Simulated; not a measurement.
Computed with DFT PBE, scalar-relativistic, plane waves, PAW. The final run on the 8-atom cell used 420 eV, a Γ-centred 6×6×6 mesh, 0.10 eV smearing and collinear spin.

Formation energies are uncorrected and count from the elements' standard states at the same level.

Q: Suggest a trial structure for a triclinic metal that holds Cl and 2 more elements, with a formation energy near −0.77 eV/atom, a density near 2.6 g/cm³ and a net moment near 0.1 μB per atom, in a cell of 8 atoms.

A: HWCl6, space group P-1 (No. 2). Around H lie 2 Cl at 1.57 Å; W is surrounded by 6 Cl at 2.31–2.44 Å; around Cl on its first site lie 1 H at 1.57 Å and 1 W at 2.44 Å; Cl on its second site is surrounded by 1 W at 2.31 Å; 1 more site not described.

```cif
data_structure
_symmetry_space_group_name_H-M 'P 1'
_symmetry_Int_Tables_number 1
_cell_length_a 6.4082
_cell_length_b 6.7729
_cell_length_c 7.0262
_cell_angle_alpha 66.369
_cell_angle_beta 66.771
_cell_angle_gamma 72.340
_cell_volume 252.88
loop_
_atom_site_label
_atom_site_type_symbol
_atom_site_fract_x
_atom_site_fract_y
_atom_site_fract_z
_atom_site_occupancy
H1 H 0.50000 0.00000 0.00000 1
W1 W 0.00000 0.00000 0.00000 1
Cl1 Cl 0.74191 0.00298 0.82024 1
Cl2 Cl 0.25809 0.99702 0.17976 1
Cl3 Cl 0.17695 0.25734 0.68661 1
Cl4 Cl 0.82305 0.74266 0.31339 1
Cl5 Cl 0.25481 0.72272 0.87355 1
Cl6 Cl 0.74519 0.27728 0.12645 1
```

* Volume per atom: 31.6 Å³
* Density: 2.6 g/cm³
* Energy over the elements: −0.77 eV/atom
* Gap on the 6×6×6 mesh of the 8-atom cell: 0 eV (a metal)
* Net moment per atom: 0.12 μB
* Moment by site: W 0.5 μB

The structure comes from a proposed guess, relaxed at this level; another structure or a mixture of phases may lie lower. Other answers may fit too; this one was computed.

Weakly bound directions are ill-defined at this level, which has no dispersion term. Spin–orbit coupling, which can matter for W, is left out. With hydrogen, zero-point motion can shift formation energies by some tens of meV/atom. Another magnetic order may lie lower. Symmetry constrained the relaxation, so the result can be a saddle point. Site moments count only spheres around the atoms; the net moment includes the space between them.

Timing: of two of the runs behind this (PBE cell relaxation; inputs of 8 atoms), the shorter took 33 s of wall time and the longer 4.8 min, on 1 to 4 threads of Intel Xeon Platinum 8259CL (Skylake/Cascade Lake). Launch command of the longer: `dft run input.yaml --threads 4 --pin off --max-ram 10240MiB --backend cpu --events-out ev --progress --plain --runs-dir out`. The hosts were shared with other jobs. The program was a development build.
